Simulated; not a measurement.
AlBP2, ordered on the zincblende lattice (R3m) with 4 atoms a cell, relaxed with r2SCAN: the symmetry is R3m (No. 160, trigonal); conventional cell a = 3.529 Å, c = 17.851 Å, 16.05 Å³ an atom. B is surrounded by 4 P at 1.97–2.13 Å; Al is surrounded by 4 P at 2.26–2.37 Å; P is surrounded by 3 B at 2.13 Å and 1 Al at 2.37 Å; P is surrounded by 1 B at 1.97 Å and 3 Al at 2.26 Å. The primitive cell holds 4 atoms in 64.19 Å³. The cell comes from a prototype generator: it can be a known phase or a hypothetical one. Spin polarisation is off.

Computed values: HSE06 (6×6×6) gives a least gap of 1.29 eV and a least direct gap of 2.35 eV. r2SCAN's ε∞ is 8.84.

**What is the density?** The cell holds 1 B, 1 Al, 2 P: M = 1×10.810 + 1×26.982 + 2×30.974 = 99.74 u in V = 64.19 Å³. ρ = 1.66054 × M/V = 1.66054 × 99.74/64.19 = 2.580 g/cm³, for the static r2SCAN lattice.

**At what wavelength does absorption set in by HSE06, excitons left aside?** λ = 1239.84 eV nm/E: 961 nm for the least gap, where it needs phonons and is weak, and 528 nm for direct transitions. The direct edge lies in the visible range.

**What refractive index and reflectivity at normal incidence follow, below the gap and above the phonons?** n = √8.84 = 2.973; R = ((n − 1)/(n + 1))² = (1.973/3.973)² = 24.7 % a face.

Time and hardware: 6 timed runs behind this (inputs of 4 atoms) needed 7.2 s to 4.7 min of wall time each (median 37 s), on 2 threads of Arm Neoverse V1. Among them: r2SCAN single point, 11 s; r2SCAN relaxation, 47 s; HSE06 single point, 2.9 min. The times give a sense of scale, and aren't a controlled comparison. The hosts were shared, so the times are rough. The program was a development build.
